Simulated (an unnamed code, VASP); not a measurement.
# GaP (GaP(110), zinc blende) in two plane-wave programs, part 2 of 2

Aim: how closely do two programs agree when they are given the same cell, functional and k mesh? The cell is taken from a series of runs on this material, whose earlier steps may have relaxed, scaled, displaced or heated it; both programs get it as it stands.

VASP 6.6.1 and the unnamed code.

So far: The starting structure; VASP: single point, PBEsol.

## 3. The unnamed code: single point, PBEsol

Level of this step: the unnamed code beside VASP: Kohn-Sham DFT, plane waves, PBEsol (unnamed code).

The unnamed code runs on its default PAW (the set named soft_2) files.

The same cell, functional, mesh and smearing now go to the unnamed code, which takes its cutoff from its data sets.

The input, input.yaml:

```yaml
crystal:
  lattice:
    - [3.8544390642, 0.0, 0.0]
    - [0.0, 5.451, 0.0]
    - [0.0, 0.0, 35.2721953212]
  atoms:
    - { symbol: P, position: [0.5, 0.470830307, 0.2171163663] }
    - { symbol: Ga, position: [0.0, 0.6818609222, 0.235094247] }
    - { symbol: P, position: [0.0, 0.0022463794, 0.2793508297] }
    - { symbol: Ga, position: [0.5, 0.2554056144, 0.2764066241] }
    - { symbol: P, position: [0.5, 0.4971599941, 0.3336124475] }
    - { symbol: Ga, position: [0.0, 0.7510620199, 0.3350328243] }
    - { symbol: P, position: [0.0, -8.48547e-05, 0.3901248253] }
    - { symbol: Ga, position: [0.5, 0.2526936516, 0.3895322552] }
    - { symbol: P, position: [0.5, 0.5, 0.4453615088] }
    - { symbol: Ga, position: [0.0, 0.75, 0.4453615088] }
    - { symbol: P, position: [0.0, 0.0, 0.5] }
    - { symbol: Ga, position: [0.5, 0.25, 0.5] }
    - { symbol: P, position: [0.5, 0.498031884, 0.5554123242] }
    - { symbol: Ga, position: [0.0, 0.75, 0.5546384912] }
    - { symbol: P, position: [0.0, -0.0017026434, 0.610177344] }
    - { symbol: Ga, position: [0.5, 0.2507141996, 0.6111361482] }
    - { symbol: P, position: [0.5, 0.4957798523, 0.6669240768] }
    - { symbol: Ga, position: [0.0, 0.7495632465, 0.6653084317] }
    - { symbol: P, position: [0.0, 0.000755847, 0.7210295986] }
    - { symbol: Ga, position: [0.5, 0.2538997709, 0.724102922] }
    - { symbol: P, position: [0.5, 0.4695624154, 0.7833653771] }
    - { symbol: Ga, position: [0.0, 0.6804173379, 0.7653141745] }
hamiltonian:
  xc: pbesol
kpoints:
  mp_grid: { grid: [8, 6, 1] }
scf:
  occupations: { method: fermi_dirac, width: 0.01 }
  convergence: { dr2_threshold: 1.0e-09 }
output:
  eigenvalues: true
  write_potential: true
  write_density: true
  volumetric_format: npy
efield:
  axis: 3
  dipole_correction: true
checkpoint:
  write: pbesol.run
  compress: false
  write_wavefunctions: false
```

Launch:

```console
$ dft run input.yaml --threads 4 --pin off --max-ram 8192MiB --backend cpu --events-out ev --progress --plain --runs-dir out
```

Numbers of over 12 decimals in the logs are rounded to 6 here.

The program printed:

```text
Engine: dft, aarch64-unknown-linux-gnu
Pseudopotentials: kind: paw
Pseudopotential: P, paw, valence charge 5, recommended cutoff 420 eV (normal), P.paw
Pseudopotential: Ga, paw, valence charge 13, recommended cutoff 420 eV (normal), Ga.paw
Functional definition: PBEsol
  exchange = pbesol_x
  correlation = pbesol_c
Crystal: 22 atoms, lattice volume = 741.088 Å³
Basis set: ecut = 420 eV, 14491 PW (Γ)
Bands: 121, of which v1, the nominal top of the filled ones, is band 99 counted from 1 (98 counted from 0)
Symmetry: 2 space group operations
Space group: Pm (ITA 6), of the structure as read, at distance tolerance 9.0e-5 Å
k-points: 20 of 48 (time reversal used)
Non-local potential: P, projectors of the file, l = 0: 2, l = 1: 2, l = 2: 2
Non-local potential: Ga, projectors of the file, l = 0: 2, l = 1: 2, l = 2: 3, l = 3: 1
PAW form: soft (Blöchl's): semilocal exchange-correlation on the pseudo side does not see the compensation charge
PAW frozen core: P, regenerated for the run's functional, and the local potential with it (the file was generated under x = pbe(κ = 0.804, μ = 0.219515), c = pbe(β = 0.066725))
PAW frozen core: Ga, regenerated for the run's functional, and the local potential with it (the file was generated under x = pbe(κ = 0.804, μ = 0.219515), c = pbe(β = 0.066725))
PAW one-centre angular grid: P, 110 points (default); XC on 64 Gauss nodes
PAW one-centre angular grid: Ga, 590 points (default); XC on 64 Gauss nodes
Initial density: superposition of atomic densities (neutral atoms: chi_scale 0, normalization atom), corrected by the library's trained network
Initial wavefunctions: pseudopotential atomic-orbital guess
Functional: x = pbesol(κ = 0.804, μ = 0.123457), c = pbesol(β = 0.046)
SCF iter   1: F=—  HF=-49322.279361 eV  |F-HF|=—  |Δ(HF+E_count)|=         —  Δρ=3.43e-3  dr2=1.51e-1  ethr=1.77e-3  p=-0.001 e·Å  D=-3.59e-4 V/Å  ΔV_dip=0.01 eV  dr2_dipole=2.61e-5  V_vac-E_F(+/−)=4.74/4.73 eV  ⟨swp⟩=8.8  Hψ=11942  notcnv=0  defer=80
efield: sawtooth ramp at fractional position 0.9502 (placed from the atoms, in the widest stretch of the axis that holds none; the zero of the levels goes with the place), width 0.1000; the density the first Hamiltonian is built on has a dipole p = -0.001 e·Å; the dipole correction subtracts the counter field D = -3.59e-4 V/Å, which shifts the + side's vacuum level by +0.01 eV against the − side's; the planar-averaged density in the ramp window peaks in size at 2.5e-5 e/Å³
preconditioner: auto → Resta (q_TF=auto, 2.190 Å⁻¹)  ε∞=3.0  [insulator: Δε(μ)=0.878 eV  Ē_g=13.620 eV  σ=0.010 eV  W_gap=1.00  n_scr=144 (ndim 8)  ℏωp=19.2 eV  f_vac=0.372  D(μ)=0.00/eV (n_scr^D=0)  ε∞_Penn≈3.0  vacuum switching on, ρ_ref=1.3e-2 e/Å³]
SCF iter   2: F=—  HF=-49322.229854 eV  |F-HF|=—  |Δ(HF+E_count)|=   4.95e-2  Δρ=1.57e-3  dr2=4.14e-2  ethr=7.64e-5  p=-0.004 e·Å  D=-9.92e-4 V/Å  ΔV_dip=0.03 eV  dr2_dipole=1.88e-5  V_vac-E_F(+/−)=4.87/4.83 eV  ⟨swp⟩=3.0  Hψ=3800  notcnv=0  defer=298
SCF iter   3: F=—  HF=-49322.227316 eV  |F-HF|=—  |Δ(HF+E_count)|=   2.54e-3  Δρ=7.19e-4  dr2=2.27e-2  ethr=2.09e-5  p=-0.002 e·Å  D=-3.95e-4 V/Å  ΔV_dip=0.01 eV  dr2_dipole=3.40e-5  V_vac-E_F(+/−)=4.71/4.69 eV  ⟨swp⟩=4.3  Hψ=3470  notcnv=0  defer=298
SCF iter   4: F=—  HF=-49322.225865 eV  |F-HF|=—  |Δ(HF+E_count)|=   1.45e-3  Δρ=2.88e-4  dr2=1.53e-3  ethr=1.15e-5  p=-0.004 e·Å  D=-8.96e-4 V/Å  ΔV_dip=0.03 eV  dr2_dipole=4.61e-6  V_vac-E_F(+/−)=4.78/4.75 eV  ⟨swp⟩=3.6  Hψ=2756  notcnv=0  defer=298
SCF iter   5: F=—  HF=-49322.226119 eV  |F-HF|=—  |Δ(HF+E_count)|=   2.54e-4  Δρ=1.49e-4  dr2=7.66e-4  ethr=7.72e-7  p=-0.002 e·Å  D=-5.72e-4 V/Å  ΔV_dip=0.02 eV  dr2_dipole=1.08e-5  V_vac-E_F(+/−)=4.77/4.75 eV  ⟨swp⟩=2.8  Hψ=4294  notcnv=0  defer=298
SCF iter   6: F=—  HF=-49322.226099 eV  |F-HF|=—  |Δ(HF+E_count)|=   1.98e-5  Δρ=3.96e-5  dr2=2.12e-5  ethr=3.87e-7  p=-0.004 e·Å  D=-9.18e-4 V/Å  ΔV_dip=0.03 eV  dr2_dipole=5.94e-6  V_vac-E_F(+/−)=4.77/4.74 eV  ⟨swp⟩=2.5  Hψ=3463  notcnv=0  defer=293
SCF iter   7: F=—  HF=-49322.226125 eV  |F-HF|=—  |Δ(HF+E_count)|=   2.59e-5  Δρ=2.88e-5  dr2=3.85e-5  ethr=1.07e-8  p=-0.001 e·Å  D=-3.55e-4 V/Å  ΔV_dip=0.01 eV  dr2_dipole=4.61e-5  V_vac-E_F(+/−)=4.76/4.75 eV  ⟨swp⟩=2.9  Hψ=4241  notcnv=0  defer=293
SCF iter   8: F=—  HF=-49322.226115 eV  |F-HF|=—  |Δ(HF+E_count)|=   9.99e-6  Δρ=1.22e-5  dr2=1.37e-6  ethr=1.07e-8  p=-0.003 e·Å  D=-7.93e-4 V/Å  ΔV_dip=0.03 eV  dr2_dipole=1.52e-7  V_vac-E_F(+/−)=4.77/4.74 eV  ⟨swp⟩=1.9  Hψ=2624  notcnv=0  defer=293
SCF iter   9: F=—  HF=-49322.225933 eV  |F-HF|=—  |Δ(HF+E_count)|=   1.82e-4  Δρ=3.68e-6  dr2=2.24e-7  ethr=6.91e-10  p=-0.003 e·Å  D=-7.55e-4 V/Å  ΔV_dip=0.03 eV  dr2_dipole=5.49e-8  V_vac-E_F(+/−)=4.77/4.74 eV  ⟨swp⟩=2.1  Hψ=4266  notcnv=0  defer=293
SCF iter  10: F=—  HF=-49322.225933 eV  |F-HF|=—  |Δ(HF+E_count)|=   5.06e-8  Δρ=9.92e-7  dr2=5.40e-9  ethr=1.13e-10  p=-0.003 e·Å  D=-7.69e-4 V/Å  ΔV_dip=0.03 eV  dr2_dipole=5.23e-12  V_vac-E_F(+/−)=4.77/4.74 eV  ⟨swp⟩=2.1  Hψ=4020  notcnv=0  defer=293
SCF iter  11: F=—  HF=-49322.225933 eV  |F-HF|=—  |Δ(HF+E_count)|=   5.38e-9  Δρ=3.50e-7  dr2=1.15e-9  ethr=1.00e-12  p=-0.003 e·Å  D=-7.69e-4 V/Å  ΔV_dip=0.03 eV  dr2_dipole=2.85e-11  V_vac-E_F(+/−)=4.77/4.74 eV  ⟨swp⟩=12.2  Hψ=11572  notcnv=0
SCF iter  12: F=-49322.225933 eV  HF=-49322.225933 eV  |F-HF|=4.80e-10  |Δ(HF+E_count)|=   1.26e-9  Δρ=1.05e-7  dr2=3.98e-10  ethr=1.00e-12  p=-0.003 e·Å  D=-7.69e-4 V/Å  ΔV_dip=0.03 eV  dr2_dipole=1.42e-14  V_vac-E_F(+/−)=4.77/4.74 eV  ⟨swp⟩=2.9  Hψ=5338  notcnv=0
SCF 1 converged in 12 iterations: F = -49322.225933 eV  dr2 = 3.98e-10
  greatest PAW one-centre occupation: 0.995 electrons in one spin orbital (limit 2), on the Ga atom at site 21 (counted from 0), in its partial waves of l = 2
WARN: The output density's exchange-correlation potential varies sharply where the density is thin. Do not read a vacuum level from v_tot or v_xc, or from such a field of the output density. On a cell that repeats whose density bears no net charge and no dipole along the vacuum's axis use v_es (v_loc + v_h of the components); under efield.dipole_correction with no amplitude use v_es + v_field, which holds any externa [...]
SCF converged after 12 iterations
Free energy (F): -49322.225933 eV
Harris-Foulkes:  -49322.225933 eV  (|F-HF|=4.80e-10)
Internal energy: -49322.225933 eV  (E = F + TS)
E sigma→0 (E₀):  -49322.225933 eV
Fermi energy:    2.608534 eV
Dipole field:    D = -0.000769 V/Å  (p = -0.003151 e·Å, saw-weighted, corrected)
Work function:   Φ+ = 4.7675 eV   Φ− = 4.7404 eV
Levels:          The Fermi level and band energies are counted from a zero that moves with the ramp; work functions are not
--- Per-component energies (eV) ---
  E_band       = -1618.071976
  E_kinetic    = 2036.162382
  E_local      = -181699.287923  (includes V_loc(G=0)·N_el)
  E_nonlocal   = 5059.374677
  E_hartree    = 89446.040046
  E_xc         = -1420.187125
  E_vxc        = -1300.676601  (∫ρ·V_xc dr)
  E_paw        = -27538.781666  (= ΣΔE_a)
  E_vpaw       = -4605.716371  (= ΣTr[D̂ρ^β])
  E_aug_tail   = -0.001180  (compensation charges beyond the density's cutoff)
  E_efield     = 0.000001  (sawtooth field / dipole correction)
  E_vefield    = -0.000276  (∫n·V_field dr)
  E_ewald      = 64784.455041
  E_core_change = 9.999813  (= ΣΔE_core)
  E_smearing   = -0.000000  (= −TS)
  E_closure    = 0.000000  (closes the sum)
  Σ components = -49322.225933   (vs F -49322.225933, Δ=0.00e0)
--- Band table (eV; the first three rows and the last of 20) ---
  k-point 0: bands = [... 95 lower, 1.9016, 1.9739, 2.0614, 2.1249, 3.6755, 3.7945, 3.8958, 3.9797, ... 18 higher]
  k-point 1: bands = [... 95 lower, 1.7473, 1.8039, 1.8334, 1.8352, 3.6605, 3.9008, 4.1417, 4.1831, ... 18 higher]
  k-point 2: bands = [... 95 lower, 1.2870, 1.3136, 1.4555, 1.4910, 3.6895, 3.7885, 4.0457, 4.0989, ... 18 higher]
  k-point 19: bands = [... 95 lower, 0.8678, 0.9172, 1.2610, 1.3396, 3.4025, 3.7080, 3.9497, 4.6396, ... 18 higher]
```

Wall time 80 s (4 threads of Arm Neoverse V2, shared host); peak memory 3 GiB.

## 4. Side by side

Known differences besides the potentials themselves: the cutoff is 420 eV in the unnamed code and 400 eV in VASP; the unnamed code makes its cores anew for this functional, VASP keeps those of its PBE data sets. Total energies have different zeros and are not compared.

Compared:

| quantity | unnamed code | VASP | difference |
| --- | --- | --- | --- |
| gap on the k mesh (eV) | 0.967 | 0.967 | 0.000 |

A gap on the mesh is an upper bound, since the band edges may lie between its points. Where the cell holds vacuum, a pressure given here is an average over it and none of the material.

## 5. The unnamed code: single point, PBE

A single point takes one fixed geometry, so differences don't come from the geometry; what else differs is listed under the comparison.

The cell is taken from a series of runs on this material, whose earlier steps may have relaxed, scaled, displaced or heated it; both programs get it as it stands.

The input, input.yaml:

```yaml
crystal:
  lattice:
    - [3.8544390642, 0.0, 0.0]
    - [0.0, 5.451, 0.0]
    - [0.0, 0.0, 35.2721953212]
  atoms:
    - { symbol: P, position: [0.5, 0.4708303086, 0.2171163657] }
    - { symbol: Ga, position: [0.0, 0.6818609238, 0.2350942465] }
    - { symbol: P, position: [0.0, 0.0022463801, 0.2793508293] }
    - { symbol: Ga, position: [0.5, 0.2554056153, 0.2764066237] }
    - { symbol: P, position: [0.5, 0.4971599948, 0.3336124473] }
    - { symbol: Ga, position: [0.0, 0.7510620207, 0.3350328241] }
    - { symbol: P, position: [0.0, -8.48545e-05, 0.3901248253] }
    - { symbol: Ga, position: [0.5, 0.2526936519, 0.389532255] }
    - { symbol: P, position: [0.5, 0.5, 0.4453615088] }
    - { symbol: Ga, position: [0.0, 0.75, 0.4453615088] }
    - { symbol: P, position: [0.0, 0.0, 0.5] }
    - { symbol: Ga, position: [0.5, 0.25, 0.5] }
    - { symbol: P, position: [0.5, 0.498031884, 0.5554123241] }
    - { symbol: Ga, position: [0.0, 0.75, 0.5546384912] }
    - { symbol: P, position: [0.0, -0.001702643, 0.6101773439] }
    - { symbol: Ga, position: [0.5, 0.2507142001, 0.6111361483] }
    - { symbol: P, position: [0.5, 0.4957798531, 0.6669240769] }
    - { symbol: Ga, position: [0.0, 0.7495632473, 0.6653084318] }
    - { symbol: P, position: [0.0, 0.0007558478, 0.721029599] }
    - { symbol: Ga, position: [0.5, 0.2538997717, 0.7241029223] }
    - { symbol: P, position: [0.5, 0.4695624167, 0.7833653775] }
    - { symbol: Ga, position: [0.0, 0.6804173394, 0.7653141749] }
hamiltonian:
  xc: pbe
kpoints:
  mp_grid: { grid: [8, 6, 1] }
scf:
  occupations: { method: fermi_dirac, width: 0.01 }
  convergence: { dr2_threshold: 1.0e-09 }
output:
  eigenvalues: true
  write_potential: true
  write_density: true
  volumetric_format: npy
basis:
  ecutwfc: "600 eV"
efield:
  axis: 3
  dipole_correction: true
checkpoint:
  write: cut_600.run
  compress: false
  write_wavefunctions: false
```

The program printed:

```text
[...]
Crystal: 22 atoms, lattice volume = 741.088 Å³
Basis set: ecut = 600 eV, 24699 PW (Γ)
Bands: 121, of which v1, the nominal top of the filled ones, is band 99 counted from 1 (98 counted from 0)
Symmetry: 2 space group operations
[...]
k-points: 20 of 48 (time reversal used)
[...]
k-point 0: bands = [... 95 lower, 1.9607, 2.0307, 2.1172, 2.1786, 3.8315, 3.9505, 4.0639, 4.1248, ... 18 higher]
  k-point 1: bands = [... 95 lower, 1.8094, 1.8641, 1.8941, 1.8942, 3.8255, 4.0574, 4.2985, 4.3244, ... 18 higher]
  k-point 2: bands = [... 95 lower, 1.3583, 1.3860, 1.5243, 1.5588, 3.8352, 3.9239, 4.1856, 4.2373, ... 18 higher]
  k-point 19: bands = [... 95 lower, 0.9416, 0.9923, 1.3343, 1.4107, 3.5387, 3.8318, 4.0819, 4.7606, ... 18 higher]
[key lines of the parts left out:]
SCF converged after 12 iterations
Free energy (F): -49933.139525 eV
Fermi energy:    2.713110 eV
Dipole field:    D = -0.000804 V/Å  (p = -0.003293 e·Å, saw-weighted, corrected)
Work function:   Φ+ = 4.7146 eV   Φ− = 4.6863 eV
```

Run time: 2.7 min. Hardware: 4 threads of Arm Neoverse V1, shared host; peak memory 4.9 GiB.

Between step 4 and this run (PBE and other cutoff) the value for the gap on the k-mesh moves from 0.967 to 1.07.

## 6. VASP: single point, PBE

The same cell, functional, mesh and smearing now go to VASP, with its own data sets.

The input, INCAR:

```
SYSTEM = GaP
PREC = Accurate
ENCUT = 400
EDIFF = 1E-06
NELM = 120
ISMEAR = -1
SIGMA = 0.01
LREAL = .FALSE.
ALGO = Normal
GGA = PE
NBANDS = 122
LORBIT = 11
LWAVE = .FALSE.
LCHARG = .FALSE.
ISIF = 2
LDIPOL = .TRUE.
IDIPOL = 3
DIPOL = 0.5 0.5 0.5
LVHAR = .TRUE.
LASPH = .TRUE.
GGA_COMPAT = .FALSE.
EFERMI = MIDGAP
NELMDL = -8
KPAR = 4
```

The input, POSCAR:

```
GaP
1.0
    3.8544390642      0.0000000000      0.0000000000
    0.0000000000      5.4510000000      0.0000000000
    0.0000000000      0.0000000000     35.2721953212
P Ga
11 11
Direct
    0.5000000000      0.4708303086      0.2171163657
    1.0000000000      0.0022463801      0.2793508293
    0.5000000000      0.4971599948      0.3336124473
    1.0000000000      0.9999151455      0.3901248253
    0.5000000000      0.5000000000      0.4453615088
    1.0000000000      0.0000000000      0.5000000000
    0.5000000000      0.4980318840      0.5554123241
    1.0000000000      0.9982973570      0.6101773439
    0.5000000000      0.4957798531      0.6669240769
    1.0000000000      0.0007558478      0.7210295990
    0.5000000000      0.4695624167      0.7833653775
    1.0000000000      0.6818609238      0.2350942465
    0.5000000000      0.2554056153      0.2764066237
    1.0000000000      0.7510620207      0.3350328241
    0.5000000000      0.2526936519      0.3895322550
    1.0000000000      0.7500000000      0.4453615088
    0.5000000000      0.2500000000      0.5000000000
    1.0000000000      0.7500000000      0.5546384912
    0.5000000000      0.2507142001      0.6111361483
    1.0000000000      0.7495632473      0.6653084318
    0.5000000000      0.2538997717      0.7241029223
    1.0000000000      0.6804173394      0.7653141749
```

The input, KPOINTS:

```
Automatic mesh
0
Gamma
8 6 1
0 0 0
```

Potentials, in the order of the species: P and Ga_d (PBE family, release 64).

Launch:

```console
$ mpirun -np 4 vasp_std
```

The program printed:

```text
[banner, memory and clock lines left out]
running    4 mpi-ranks, on    1 nodes
[...]
[... a notice as in an earlier step ...]

 LDA part: xc-table for (Slater+PW92), standard interpolation
 POSCAR, INCAR and KPOINTS ok, starting setup
[...]
entering main loop
       N       E                     dE             d eps       ncg     rms          rms(c)
DAV:   1     0.191504069050E+04    0.19150E+04   -0.74042E+04  5032   0.171E+03
DAV:   2     0.258561181120E+03   -0.16565E+04   -0.15914E+04  5488   0.472E+02
DAV:   3    -0.673813571543E+02   -0.32594E+03   -0.30900E+03  5848   0.177E+02
DAV:   4    -0.100083553498E+03   -0.32702E+02   -0.32261E+02  6152   0.537E+01
[...]
DAV:  27    -0.983727130014E+02   -0.51672E-05   -0.17760E-07  3432   0.233E-03    0.233E-04
DAV:  28    -0.983727173450E+02   -0.43436E-05   -0.23441E-07  3536   0.209E-03    0.122E-04
DAV:  29    -0.983727177226E+02   -0.37758E-06   -0.54272E-08  3360   0.114E-03
   1 F= -.98372718E+02 E0= -.98372718E+02  d E =0.000000E+00
```

OUTCAR, selected parts (step 6):

```text
  Total        2.7760134      2.6364063      0.2007237      0.0000000     -0.0657248      0.0000000
  in kB        6.0015343      5.6997139      0.4339497      0.0000000     -0.1420921      0.0000000
  external PRESSURE =       4.0450660 kB  Pullay stress =       0.0000000 kB

 POSITION                                       TOTAL-FORCE (eV/Angst)
 -----------------------------------------------------------------------------------
      1.92722      2.56650      7.65817         0.000000      0.005599      0.002128
      0.00000      0.01225      9.85332         0.000000     -0.002447      0.001195
      1.92722      2.71002     11.76724         0.000000      0.002618      0.004670
      0.00000      5.45054     13.76056         0.000000      0.001699     -0.000117
      1.92722      2.72550     15.70888         0.000000     -0.038729     -0.181026
      0.00000      0.00000     17.63610         0.000000      0.012938      0.001442
      1.92722      2.71477     19.59061         0.000000      0.001897     -0.001217
      0.00000      5.44172     21.52229         0.000000      0.001638      0.000162
      1.92722      2.70250     23.52388         0.000000      0.002235     -0.004691
      0.00000      0.00412     25.43230         0.000000     -0.002286     -0.001290
      1.92722      2.55958     27.63102         0.000000      0.005476     -0.002346
      0.00000      3.71682      8.29229         0.000000     -0.005234     -0.002784
      1.92722      1.39222      9.74947         0.000000      0.001516     -0.004632
      0.00000      4.09404     11.81734         0.000000     -0.002007      0.000187
[...]
-----------------------------------------------------------------------------------
    total drift:                                0.000000      0.002069      0.000869

  FREE ENERGIE OF THE ION-ELECTRON SYSTEM (eV)
  ---------------------------------------------------
  free  energy   TOTEN  =       -98.3727177226 eV

  energy  without entropy=      -98.3727177226  energy(sigma->0) =      -98.37271772

[... 2 parts as in an earlier step ...]

[... 1 further part left out ...]
[key lines of the parts left out:]
E-fermi :   1.2539
```

## 7. Comparison

What differs besides the data sets and the points named for the pairs above, as far as they apply: the cutoff is 600 eV in the unnamed code and 400 eV in VASP. Total energies have different zeros and are not compared.

The two programs side by side:

| quantity | unnamed code | VASP | difference |
| --- | --- | --- | --- |
| gap on the k mesh (eV) | 1.069 | 1.068 | +0.001 |

A gap on the mesh is an upper bound, since the band edges may lie between its points. Where the cell holds vacuum, a pressure given here is an average over it and none of the material.

## 8. What came out

```json
{
 "difference in gap on the k mesh (single point, PBEsol)": "-3.0e-5 eV",
 "difference in gap on the k mesh (single point, PBE)": "0.0014 eV"
}
```

The difference in gap on the k mesh is 0.0014 eV (single point, PBE), within the 0.08 eV picked in this series as the mark of a large difference. How closely two codes agree says nothing of how well the functional describes the real material.

[Lines on the potential files, build, host, timing and source positions are cut from VASP's logs without a mark.]

[Logs are printed without paths, hosts, clocks, repeated set-up lines and the standing remarks that a program may print on its own settings, such as how far it seeks lower states.]

[Hosts, paths, dates, database ids (printed as entryN), source tags and the programs' standing remarks are cut or masked in the printed files.]

[VASP runs that did not converge can be left out without a line of their own.]
